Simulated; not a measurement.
Level of theory: DFT PBE, scalar-relativistic, plane waves, PAW. All cells share a 420 eV cutoff and Γ-centred k meshes spaced at most about 0.3 Å⁻¹ (about 0.25 or finer for metals, 2π included). No spin polarisation.

Temperature and zero-point effects are left out.

Compare these two cells of Ti3Al4Ni, each relaxed at this level.

A. Space group P4/mmm (No. 123), tetragonal, a = 5.820 Å, c = 3.620 Å. Around Ti on a site of symmetry 4/mmm lie 8 Al at 2.86 Å and 4 Ti at 2.91 Å; around Ti on a site of symmetry mmm lie 8 Al at 2.74 Å, 2 Ni at 2.91 Å and 2 Ti at 2.91 Å; Al has 2 Ni at 2.63 Å, 2 Al at 2.69 Å, 6 Ti at 2.74–2.86 Å and 2 Al at 3.13 Å; around Ni lie 8 Al at 2.63 Å and 4 Ti at 2.91 Å.

B. Space group P4/mmm (No. 123), tetragonal, a = 2.837 Å, c = 15.102 Å. Around Ti on a site of symmetry 4/mmm lie 4 Ti at 2.84 Å and 8 Al at 2.86 Å; Ti on a site of symmetry 4mm has 8 Al at 2.83–2.86 Å and 4 Ti at 2.84 Å; Al on its first site has 4 Al at 2.84 Å and 8 Ti at 2.86 Å; Al on its second site has 4 Ni at 2.50 Å, 4 Ti at 2.83 Å and 5 Al at 2.84–2.97 Å; Ni is surrounded by 8 Al at 2.50 Å and 4 Ni at 2.84 Å.

Question: Which would you expect to be lower, and how large is the difference?

Answer: B is lower, by 92 meV/atom. A has space group P4/mmm (No. 123), 15.3 Å³/atom and no gap on its mesh; B has space group P4/mmm (No. 123), 15.2 Å³/atom and no gap. Counting all near atoms (those within 1.25 times the shortest distance at each site; a plus sign parts nearer from farther groups; a slash parts the counts of unlike sites), A has Ti 12, Al 12, Ni 8+4 and B has Ti 12/12+1, Al 12/4+9, Ni 8+4. Both come from invented guesses. Shaken at random and relaxed again, B came back.

Cells without such a test can be saddle points.

B is clearly favoured, and since the two cells have almost the same volume per atom, denser packing is unlikely to be the reason. The contrast lies in how Ni is accommodated. In A it shares layers with the larger Ti, so a single layer spacing must serve both, leaving Ni–Al contacts at 2.63 Å while some Ti–Al contacts are squeezed to 2.74 Å. B gathers Ni into its own layers, where Ni–Al shortens to 2.50 Å and Ti–Al stays at 2.83–2.86 Å. The result resembles a coherent intergrowth of B2-type NiAl with L1₀-type TiAl, two strongly bound aluminides whose square nets match well.

The preference therefore probably reflects stronger Ni d–Al sp bonding together with relief of size mismatch, though the total energies don't separate the two. The Ni–Ti contacts lost on going from A to B are long and should cost little. Whether B would hold against separation into NiAl and TiAl, which its layering suggests as a natural competitor, remains open.
